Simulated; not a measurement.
Here is an unrelaxed guess for Sn₃GeSe₄.

```cif
data_structure
_symmetry_space_group_name_H-M 'Cmmm'
_symmetry_Int_Tables_number 65
_cell_length_a 8.4921
_cell_length_b 12.0097
_cell_length_c 4.2461
_cell_angle_alpha 90.000
_cell_angle_beta 90.000
_cell_angle_gamma 90.000
_cell_volume 433.05
loop_
_atom_site_label
_atom_site_type_symbol
_atom_site_symmetry_multiplicity
_atom_site_Wyckoff_symbol
_atom_site_fract_x
_atom_site_fract_y
_atom_site_fract_z
_atom_site_occupancy
Sn1 Sn 4 f 0.25000 0.25000 0.50000 1
Sn2 Sn 2 b 0.50000 0.00000 0.00000 1
Ge1 Ge 2 a 0.00000 0.00000 0.00000 1
Se1 Se 4 i 0.50000 0.75000 0.00000 1
Se2 Se 4 h 0.75000 0.00000 0.50000 1
```

All numbers below come from DFT PBE, scalar-relativistic, plane waves, PAW. Cutoff 420 eV; k points 4×4×4 on the computed 8-atom cell (Γ-centred); Gaussian smearing, width 0.10 eV; no spin polarisation.

Formation energies are uncorrected and refer to the elements' standard structures at the same level. The references include grey tin.

Task: Estimate its pressure, forces and energy as it stands.

Result: The pressure is -1.0 GPa (the mean over three directions, positive in compression), the largest force is 0.47 eV/Å, and the energy is −0.36 eV/atom against the elements. The shortest distance is 3.00 Å.

Task: How much does it gain on relaxing, and where does it end?

Result: Relaxing gains under 0.1 eV/atom (the start's value is from the coarse mesh, so the gain is rough) in 8 ionic steps and ends at −0.36 eV/atom on the finer mesh. The symmetry stays Cmmm (No. 65). The volume per atom shrinks by 1.9 %, from 27.1 to 26.6 Å³. The shortest distance goes from 3.00 Å (Ge–Se and Sn–Se) to 2.91 Å (Ge–Se). Conventional cell: a = 8.444 Å, b = 11.934 Å, c = 4.217 Å. Sn on a site of symmetry 2/m is surrounded by 6 Se at 2.98–2.99 Å; around Ge lie 6 Se at 2.91 Å; Se on a site of symmetry m2m is surrounded by 1 Ge at 2.91 Å and 5 Sn at 2.98–3.05 Å; 2 more sites not described.

The last run used a 6×6×10 mesh (in the run's order of axes) for its 8-atom cell and Gaussian smearing of 0.10 eV. The reference form of Se is held partly by dispersion forces, which this level lacks. The relaxation can't lower the symmetry of the start. A later test with randomly moved atoms led to a structure 9 meV/atom lower, so this end is a saddle point or a shallow minimum.

Wall-clock times with 8 atoms in the input, where recorded: PBE single point, 14 s; PBE cell relaxation (2 runs), 54 s to 2.8 min each. They ran on one thread of Intel Xeon 6975P-C (Granite Rapids). Launch command: `dft run input.yaml --threads 1 --pin off --max-ram 2560MiB --backend cpu --events-out ev --progress --plain --runs-dir out`. The times give a sense of scale, and aren't a controlled comparison. The hosts were shared, so the times are rough. The program was a development build.
